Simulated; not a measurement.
# YS (zincblende): response to moved atoms and strain

How does YS (zincblende) push back when it is distorted? Each run changes the relaxed cell in one way. The start comes from a prototype table, not from a measured structure.

Method: DFT r²SCAN, scalar-relativistic, plane waves, PAW.

1 further run of the same task is left out (set aside as unsound or not needed).

### 1 The structure to begin with

The structure is cubic, space group F-43m (No. 216). Conventional cell: a = 6.112 Å, b = 6.112 Å, c = 6.112 Å, α = 90.00°, β = 90.00°, γ = 90.00°. Around Y (site symmetry -43m) lie 4 S at 2.65 Å. S (site symmetry -43m) is surrounded by 4 Y at 2.65 Å.

Structure file:

```
CELL_PARAMETERS angstrom
0.00000 3.05591 3.05591
3.05591 0.00000 3.05591
3.05591 3.05591 0.00000
ATOMIC_POSITIONS crystal
Y 0.00000 0.00000 0.00000
S 0.25000 0.25000 0.25000
```

This cell comes from an earlier session at r²SCAN: 28.538 Å³/atom at 0.00 GPa, on a 10×10×10 mesh.

The changes: atom 1 (Y) moved 0.02 Å along x; strain e6 = +0.02, atoms carried along; all atoms moved at random (σ = 0.03 Å), cell strained at random (1 %).

### 2 Atom 1 (Y) moved 0.02 Å along x

Contents of input.yaml:

```yaml
crystal:
  lattice:
    - [0.0, 3.0559114374, 3.0559114374]
    - [3.0559114374, 0.0, 3.0559114374]
    - [3.0559114374, 3.0559114374, 0.0]
  atoms:
    - { symbol: "Y", position: [-0.0032723461, 0.0032723461, 0.0032723461] }
    - { symbol: S, position: [0.25, 0.25, 0.25] }
basis:
  ecutwfc: 500
  ecutrho_ratio: 4
kpoints:
  mp_grid: { grid: [10, 10, 10] }
hamiltonian:
  xc: r2scan
scf:
  occupations: { method: gaussian, width: 0.05 }
output:
  forces: true
  stress: true
  eigenvalues: true
  write_density: true
  write_potential: true
  elf: true
  volumetric_format: npy
```

Command:

```console
dft run input.yaml --threads 2 --pin off --max-ram 2662MiB --backend cpu --events-out ev --progress --plain --runs-dir out
```

Standard output:

```text
Warning: RAYON_NUM_THREADS=2 ignored (pool sized by the plan → 2); use --threads N
Engine: dft, aarch64-unknown-linux-gnu
Pseudopotentials: kind: paw
Pseudopotential: Y, paw, valence charge 11, recommended cutoff 500 eV (meta_gga), Y.paw
Pseudopotential: S, paw, valence charge 6, recommended cutoff 500 eV (meta_gga), S.paw
Functional definition: r2SCAN
  parameter k0 = 0.174
  parameter k1 = 0.065
  parameter a1 = 4.9479
  exchange = r2scan_x(k0 = k0, k1 = k1, a1 = a1)
  correlation = r2scan_c
Crystal: 2 atoms, lattice volume = 57.076 Å³
Basis set: ecut = 500 eV, 1459 PW (Γ), exchange–correlation on 128×128×128 points (64 copies of the dense FFT grid, shifted against one another)
Bands: 13, of which v1, the nominal top of the filled ones, is band 9 counted from 1 (8 counted from 0)
Symmetry: 4 space group operations
Space group: Imm2 (ITA 44), of the structure as read, at distance tolerance 3.9e-5 Å
k-points: 171 of 1000 (time reversal used)
Non-local potential: Y, projectors of the file, l = 0: 3, l = 1: 2, l = 2: 2, l = 3: 1
Non-local potential: S, projectors of the file, l = 0: 2, l = 1: 2, l = 2: 2
PAW form: soft (Blöchl's): semilocal exchange-correlation on the pseudo side does not see the compensation charge
PAW frozen core: Y, regenerated for the run's functional (the file was generated under x = pbe(κ = 0.804, μ = 0.2195149727645171), c = pbe(β = 0.06672455060314922))
PAW frozen core: S, regenerated for the run's functional (the file was generated under x = pbe(κ = 0.804, μ = 0.2195149727645171), c = pbe(β = 0.06672455060314922))
PAW one-centre angular grid: Y, 590 points (default); XC on 160 Gauss nodes
PAW one-centre angular grid: S, 302 points (default); XC on 160 Gauss nodes
Initial density: superposition of atomic densities (neutral atoms: chi_scale 0, normalization atom), corrected by the library's trained network
Initial wavefunctions: pseudopotential atomic-orbital guess
Functional: x = r2scan, c = r2scan; τ floored in thin density (d = 2e-4 eV/Å³)
SCF iter   1: F=—  HF=-4769.184064 eV  |F-HF|=—  |Δ(HF+E_count)|=         —  Δρ=4.97e-3  dr2=1.13e-2  dr2_τ=1.07e-2  ethr=1.77e-3  ⟨swp⟩=6.0  Hψ=13290  notcnv=0
preconditioner: auto → Kerker (q_TF=auto, 2.230 Å⁻¹)  [metal: Δε(μ)=0.002 eV  Ē_g=6.817 eV  σ=0.050 eV  W_gap=0.02  n_scr=14 (ndim 8)  ℏωp=13.0 eV  f_vac=0.003  D(μ)=1.49/eV (n_scr^D=14)]
SCF iter   2: F=—  HF=-4769.215765 eV  |F-HF|=—  |Δ(HF+E_count)|=   3.17e-2  Δρ=2.97e-3  dr2=4.49e-3  dr2_τ=9.30e-5  ethr=6.65e-5  ⟨swp⟩=2.0  Hψ=5579  notcnv=0  defer=66
SCF iter   3: F=—  HF=-4769.215596 eV  |F-HF|=—  |Δ(HF+E_count)|=   1.69e-4  Δρ=6.26e-4  dr2=3.12e-4  dr2_τ=5.84e-5  ethr=2.64e-5  ⟨swp⟩=3.0  Hψ=4129  notcnv=0  defer=66
SCF iter   4: F=—  HF=-4769.215716 eV  |F-HF|=—  |Δ(HF+E_count)|=   1.20e-4  Δρ=1.94e-4  dr2=2.43e-5  dr2_τ=7.87e-7  ethr=1.83e-6  ⟨swp⟩=2.9  Hψ=3620  notcnv=0  defer=66
SCF iter   5: F=—  HF=-4769.215729 eV  |F-HF|=—  |Δ(HF+E_count)|=   1.33e-5  Δρ=4.03e-5  dr2=1.78e-6  dr2_τ=3.63e-8  ethr=1.43e-7  ⟨swp⟩=2.0  Hψ=2891  notcnv=0  defer=66
SCF iter   6: F=—  HF=-4769.215730 eV  |F-HF|=—  |Δ(HF+E_count)|=   5.37e-7  Δρ=1.22e-5  dr2=1.36e-7  dr2_τ=1.17e-8  ethr=1.05e-8  ⟨swp⟩=2.5  Hψ=3168  notcnv=0  defer=66
SCF iter   7: F=-4769.215730 eV  HF=-4769.215730 eV  |F-HF|=2.94e-9  |Δ(HF+E_count)|=   7.91e-8  Δρ=3.73e-6  dr2=1.26e-8  dr2_τ=3.49e-10  ethr=5.88e-10  ⟨swp⟩=10.4  Hψ=14641  notcnv=0
SCF 1 converged in 7 iterations: F = -4769.215730 eV  dr2 = 1.26e-8
SCF converged after 7 iterations
Free energy (F): -4769.215730 eV
Harris-Foulkes:  -4769.215730 eV  (|F-HF|=2.94e-9)
Internal energy: -4769.213857 eV  (E = F + TS)
E sigma→0 (E₀):  -4769.214794 eV
Entropy (-TS):   -0.001872 eV (-0.936 meV/atom)
Fermi energy:    8.391266 eV
--- Per-component energies (eV) ---
  E_band       = -156.353835
  E_kinetic    = 413.238124
  E_local      = -859.043160  (includes V_loc(G=0)·N_el)
  E_nonlocal   = 77.544731
  E_hartree    = 284.004595
  E_xc         = -260.847487
  E_vxc        = -318.066885  (∫ρ·V_xc dr)
  E_paw        = -3451.198267  (= ΣΔE_a)
  E_vpaw       = -54.676223  (= ΣTr[D̂ρ^β])
  E_aug_tail   = 0.000004  (compensation charges beyond the density's cutoff)
  E_vtau       = 16.640786  (kinetic-family band-sum trace: ∫τ·v_τ [+ j·A + Jᵃ·Aᵃ] dr)
  E_ewald      = -972.648676
  E_core_change = -0.263720  (= ΣΔE_core)
  E_smearing   = -0.001872  (= −TS)
  E_closure    = 0.000000  (closes the sum)
  Σ components = -4769.215730   (vs F -4769.215730, Δ=0.00e0)
--- Forces (eV/Å), atoms counted from 1 ---
  atom   1  Y     -0.14098756    -0.00000000     0.00000000
  atom   2  S      0.14099507     0.00000000    -0.00000000
  max |Σ_I F_I| component: 7.51e-6 eV/Å
--- Stress (GPa, compression-positive) ---
        0.003686       0.000000      -0.000000
        0.000000       0.015476       0.542057
       -0.000000       0.542057       0.015476
  P = ⅓ Tr σ = 0.0115 GPa (0.115 kbar)
--- Band table (eV; the first three rows and the last of 171) ---
  k-point 0: bands = ["-36.8709", "-16.2078", "-16.2053", "-16.2028", "-6.7215", "3.2067", "3.2237", "3.2419", "8.0652", "9.7798", "9.7806", "12.7103", "12.7889"]
  k-point 1: bands = ["-36.8701", "-16.2207", "-16.2098", "-16.2063", "-6.6766", "3.1258", "3.2385", "3.2594", "8.3874", "9.6962", "9.6980", "12.5602", "12.9174"]
  k-point 2: bands = ["-36.8682", "-16.2646", "-16.2151", "-16.2115", "-6.5605", "2.9130", "3.3194", "3.3322", "9.1265", "9.5797", "9.5891", "12.2301", "13.0138"]
  k-point 170: bands = ["-36.8607", "-16.3650", "-16.2801", "-16.2520", "-6.1226", "3.0362", "3.1256", "3.8517", "7.6979", "9.2332", "10.6074", "11.6193", "12.4390"]
```

Wall time 20 s (2 threads of Arm Neoverse V2, shared host); peak memory 0.57 GiB.

In short: volume 28.538 Å³/atom, pressure 0.01 GPa, no gap.

Forces on the atoms, as numbers:

| atom | x (eV/Å) | y (eV/Å) | z (eV/Å) |
| --- | --- | --- | --- |
| Y1 | -0.141 | 0.000 | 0.000 |
| S2 | 0.141 | 0.000 | 0.000 |

The maps below are laid out on this run's own conventional cell (a, b, c = 4.322, 4.322, 6.112 Å).

Density in a lattice plane of the grid's cell (edges 4.32 and 6.11 Å, at 0.000 of the third edge), which holds Y and S.

Values in e/Å³, 12 rows by 8 columns:
```
2.97 1.67 0.23 0.06 0.06 0.06 0.23 1.66
0.44 0.24 0.08 0.05 0.05 0.05 0.08 0.24
0.05 0.05 0.05 0.05 0.05 0.05 0.05 0.05
0.03 0.03 0.04 0.04 0.05 0.04 0.04 0.03
0.02 0.02 0.03 0.05 0.06 0.05 0.03 0.02
0.01 0.02 0.04 0.09 0.13 0.09 0.04 0.02
0.02 0.03 0.12 0.34 0.53 0.34 0.12 0.03
0.03 0.07 0.29 0.92 1.05 0.92 0.29 0.07
0.05 0.11 0.46 1.08 0.01 1.08 0.46 0.11
0.54 0.33 0.41 1.02 1.05 1.02 0.41 0.33
3.17 1.78 0.37 0.40 0.54 0.40 0.37 1.78
3.00 2.97 0.42 0.12 0.13 0.12 0.42 2.97
```
Columns run along the first of these edges and rows up along the second, over one cell in 8 and 12 even steps from the bottom left corner. Atoms in the plane (fractional): Y at (0.00, 0.00), S at (0.50, 0.25).

ELF in the same plane.

Ten even steps from '0' (0.01) to '9' (0.87):
```
7998401232104899
9996211333112699
6642113555311246
1000125676521000
0000246787642000
0000245676542000
0000134555431000
0000112333211000
0000012333210000
0000134565431000
0001467888764100
0014689999986410
0026899989998620
0037898424898730
0026997101799620
1113899525998311
7632599989995236
9984269999962489
7897226888622798
3699412565214996
```
Columns run along the first of these edges and rows up along the second, over one cell in 16 and 20 even steps from the bottom left corner. Atoms in the plane (fractional): Y at (0.00, 0.00), S at (0.50, 0.25).

Both are smooth fields of the valence electrons: close to the nuclei they are not physical.

Outside the cores ELF peaks at 0.88 in the shell around S, 0.8 Å from S; 0.70 between the atoms, 2.6 Å from Y.

### 3 Strain e6 = +0.02, atoms carried along

Contents of input.yaml:

```yaml
crystal:
  lattice:
    - [0.0305591144, 3.0559114374, 3.0559114374]
    - [3.0559114374, 0.0305591144, 3.0559114374]
    - [3.0864705518, 3.0864705518, 0.0]
  atoms:
    - { symbol: "Y", position: [0.0, 0.0, 0.0] }
    - { symbol: S, position: [0.25, 0.25, 0.25] }
basis:
  ecutwfc: 500
  ecutrho_ratio: 4
kpoints:
  mp_grid: { grid: [10, 10, 10] }
hamiltonian:
  xc: r2scan
scf:
  occupations: { method: gaussian, width: 0.05 }
output:
  forces: true
  stress: true
  eigenvalues: true
```

Command:

```console
dft run input.yaml --threads 2 --pin off --max-ram 2662MiB --backend cpu --events-out ev --progress --plain --runs-dir out
```

Standard output, shortened:

```text
Warning: RAYON_NUM_THREADS=2 ignored (pool sized by the plan → 2); use --threads N
[...]
[... 4 set-up lines as earlier in the session ...]
[...]
Crystal: 2 atoms, lattice volume = 57.070 Å³
Basis set: ecut = 500 eV, 1447 PW (Γ), exchange–correlation on 128×128×128 points (64 copies of the dense FFT grid, shifted against one another)
Bands: 13, of which v1, the nominal top of the filled ones, is band 9 counted from 1 (8 counted from 0)
[... 2 set-up lines as earlier in the session ...]
k-points: 171 of 1000 (time reversal used)
[...]
SCF iter   1: F=—  HF=-4769.181867 eV  |F-HF|=—  |Δ(HF+E_count)|=         —  Δρ=4.98e-3  dr2=1.13e-2  dr2_τ=1.07e-2  ethr=1.77e-3  ⟨swp⟩=6.1  Hψ=13260  notcnv=0
[...]
SCF iter   7: F=-4769.213525 eV  HF=-4769.213525 eV  |F-HF|=2.61e-9  |Δ(HF+E_count)|=   8.10e-8  Δρ=3.70e-6  dr2=1.26e-8  dr2_τ=3.51e-10  ethr=5.88e-10  ⟨swp⟩=6.4  Hψ=9861  notcnv=0
[...]
SCF converged after 7 iterations
Free energy (F): -4769.213525 eV
[...]
E sigma→0 (E₀):  -4769.212569 eV
Entropy (-TS):   -0.001912 eV (-0.956 meV/atom)
Fermi energy:    8.392596 eV
[...]
--- Forces (eV/Å), atoms counted from 1 ---
  atom   1  Y      0.00000000    -0.00000000     0.19326861
  atom   2  S      0.00000000     0.00000000    -0.19327481
[...]
--- Stress (GPa, compression-positive) ---
        0.033007      -1.015702       0.000000
       -1.015702       0.033007      -0.000000
        0.000000      -0.000000       0.034289
  P = ⅓ Tr σ = 0.0334 GPa (0.334 kbar)
--- Band table (eV; the first three rows and the last of 171) ---
  k-point 0: bands = ["-36.8692", "-16.2041", "-16.2041", "-16.2033", "-6.7205", "3.2054", "3.2237", "3.2447", "8.0661", "9.7802", "9.7832", "12.7624", "12.7870"]
[...]
```

Run time: 15 s. Hardware: 2 threads of Arm Neoverse V2, shared host; peak memory 0.57 GiB.

Result: volume 28.535 Å³/atom, pressure 0.03 GPa, a metal on this mesh.

Forces on the atoms, as numbers:

| atom | x (eV/Å) | y (eV/Å) | z (eV/Å) |
| --- | --- | --- | --- |
| Y1 | 0.000 | 0.000 | 0.193 |
| S2 | 0.000 | 0.000 | -0.193 |

### 4 All atoms moved at random (σ = 0.03 Å), cell strained at random (1 %)

Contents of input.yaml:

```yaml
crystal:
  lattice:
    - [0.0253554283, 3.1006692164, 3.0705632073]
    - [3.1046292681, -0.0054601722, 3.1013788078]
    - [3.0682582609, 3.0951138096, 0.0309108351]
  atoms:
    - { symbol: "Y", position: [0.0089310126, 0.0038451586, -0.015532222] }
    - { symbol: S, position: [0.2410689874, 0.2461548414, 0.265532222] }
basis:
  ecutwfc: 500
  ecutrho_ratio: 4
kpoints:
  mp_grid: { grid: [10, 10, 10] }
hamiltonian:
  xc: r2scan
scf:
  occupations: { method: gaussian, width: 0.05 }
output:
  forces: true
  stress: true
  eigenvalues: true
```

Command:

```console
dft run input.yaml --threads 2 --pin off --max-ram 2662MiB --backend cpu --events-out ev --progress --plain --runs-dir out
```

Standard output, shortened:

```text
Warning: RAYON_NUM_THREADS=2 ignored (pool sized by the plan → 2); use --threads N
[...]
[... 4 set-up lines as earlier in the session ...]
[...]
Crystal: 2 atoms, lattice volume = 58.522 Å³
Basis set: ecut = 500 eV, 1461 PW (Γ), exchange–correlation on 128×144×128 points (64 copies of the dense FFT grid, shifted against one another)
Bands: 13, of which v1, the nominal top of the filled ones, is band 9 counted from 1 (8 counted from 0)
Symmetry: 1 space group operations
Space group: P1 (ITA 1), of the structure as read, at distance tolerance 3.9e-5 Å
k-points: 504 of 1000 (time reversal used)
[...]
SCF iter   1: F=—  HF=-4769.118846 eV  |F-HF|=—  |Δ(HF+E_count)|=         —  Δρ=4.91e-3  dr2=1.18e-2  dr2_τ=1.03e-2  ethr=1.77e-3  ⟨swp⟩=6.1  Hψ=39067  notcnv=0
[...]
SCF iter   7: F=-4769.149278 eV  HF=-4769.149278 eV  |F-HF|=4.63e-9  |Δ(HF+E_count)|=   9.92e-8  Δρ=3.90e-6  dr2=1.36e-8  dr2_τ=5.84e-10  ethr=5.88e-10  ⟨swp⟩=6.5  Hψ=28814  notcnv=0
[...]
SCF converged after 7 iterations
Free energy (F): -4769.149278 eV
[...]
E sigma→0 (E₀):  -4769.148706 eV
Entropy (-TS):   -0.001145 eV (-0.573 meV/atom)
Fermi energy:    8.118972 eV
[...]
--- Forces (eV/Å), atoms counted from 1 ---
  atom   1  Y      0.55220541     0.53457910    -0.61295674
  atom   2  S     -0.55221268    -0.53458911     0.61296801
[...]
--- Stress (GPa, compression-positive) ---
       -0.927652       2.282835      -2.153770
        2.282835      -1.149160      -1.995074
       -2.153770      -1.995074      -0.906994
  P = ⅓ Tr σ = -0.9946 GPa (-9.946 kbar)
--- Band table (eV; the first three rows and the last of 504) ---
  k-point 0: bands = ["-37.2106", "-16.5576", "-16.5347", "-16.5284", "-6.9056", "2.9530", "3.0449", "3.1064", "7.7388", "9.4682", "9.5481", "12.1046", "12.3048"]
[...]
```

It took 45 s on 2 threads of Arm Neoverse V2, shared host; peak memory 0.91 GiB.

In short: volume 29.261 Å³/atom, pressure -0.99 GPa, no gap.

Forces on the atoms, as numbers:

| atom | x (eV/Å) | y (eV/Å) | z (eV/Å) |
| --- | --- | --- | --- |
| Y1 | 0.552 | 0.535 | -0.613 |
| S2 | -0.552 | -0.535 | 0.613 |

### 5 Results

| change | change of free energy (meV/atom) | largest force (eV/Å) | largest change of stress (GPa) |
| --- | --- | --- | --- |
| atom 1 (Y) moved 0.02 Å along x | 0.71 | 0.141 | 0.54 |
| strain e6 = +0.02, atoms carried along | 1.81 | 0.193 | 1.02 |
| all atoms moved at random (σ = 0.03 Å), cell strained at random (1 %) | 33.93 | 0.983 | 2.28 |

Moving atom 1 by 0.02 Å meets a restoring force of 0.141 eV/Å along the move, a force constant of about 7.0 eV/Å². The strain e6 = +0.02 changes that stress component by -1.02 GPa (compression positive), a ratio of 51 GPa; that is a secant over a finite strain with the atoms carried along, not the elastic constant. No change lowers the energy by more than 0.5 meV/atom; other distortions weren't tried. Spin polarisation wasn't allowed in this run.
